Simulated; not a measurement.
The calculation used an electronic-structure code, DFT PBE, scalar-relativistic, plane waves, PAW. Several structures of MgPbBr₃ were relaxed, and the powder pattern of one of them was computed from 10° to 70° in 2θ (λ = 1.5406 Å; lines under 1 % are left out).

Cu Kα1 powder pattern (kinematic, no thermal factors).
```
2θ (°)  relative intensity
 16.78                  13
 23.82                  29
 29.28                 100
 33.93                  64
 38.08                   8
 41.88                  14
 48.74                  46
 51.91                   4
 54.95                   7
 57.88                  44
 60.72                  16
 63.48                   2
 66.17                   8
```

Problem. Which structure gives it?
A.

Space group P4/mmm (No. 123). a = 4.288 Å, b = 4.288 Å, c = 10.957 Å, α = 90.00°, β = 90.00°, γ = 90.00°
```tsv
atom	site	symmetry	x	y	z
Mg	1c	4/mmm	0.5000	0.5000	0.0000
Pb	1a	4/mmm	0.0000	0.0000	0.0000
Br	2g	4mm	0.0000	0.0000	0.7396
Br	1b	4/mmm	0.0000	0.0000	0.5000
```

B.

Space group P6/mmm (No. 191). a = 6.510 Å, b = 6.510 Å, c = 5.662 Å, α = 90.00°, β = 90.00°, γ = 120.00°
| atom | site | symmetry | x | y | z |
| --- | --- | --- | --- | --- | --- |
| Mg | 1a | 6/mmm | 0.0000 | 0.0000 | 0.0000 |
| Pb | 1b | 6/mmm | 0.0000 | 0.0000 | 0.5000 |
| Br | 3g | mmm | 0.5000 | 0.0000 | 0.5000 |

C.

Space group P-62m (No. 189). a = 7.847 Å, b = 7.847 Å, c = 5.745 Å, α = 90.00°, β = 90.00°, γ = 120.00°
| atom | site | symmetry | x | y | z |
| --- | --- | --- | --- | --- | --- |
| Mg | 1a | -62m | 0.0000 | 0.0000 | 0.0000 |
| Pb | 1b | -62m | 0.0000 | 0.0000 | 0.5000 |
| Br | 3g | m2m | 0.3512 | 0.0000 | 0.5000 |

D.

Space group Pm-3m (No. 221). a = 5.280 Å, b = 5.280 Å, c = 5.280 Å, α = 90.00°, β = 90.00°, γ = 90.00°
```csv
atom,site,symmetry,x,y,z
Mg,1b,m-3m,0.5000,0.5000,0.5000
Pb,1a,m-3m,0.0000,0.0000,0.0000
Br,3c,4/mm.m,0.0000,0.5000,0.5000
```

Solution. D. Its strongest line, at 2θ = 29.28°, has d = λ/(2 sin θ) = 3.048 Å and is the (1 1 1) reflection of the conventional Pm-3m cell with a = 5.280 Å. The others have their strongest lines at 20.7° (A); 15.6° (B); 13.0° (C).

The cells needn't be stable.
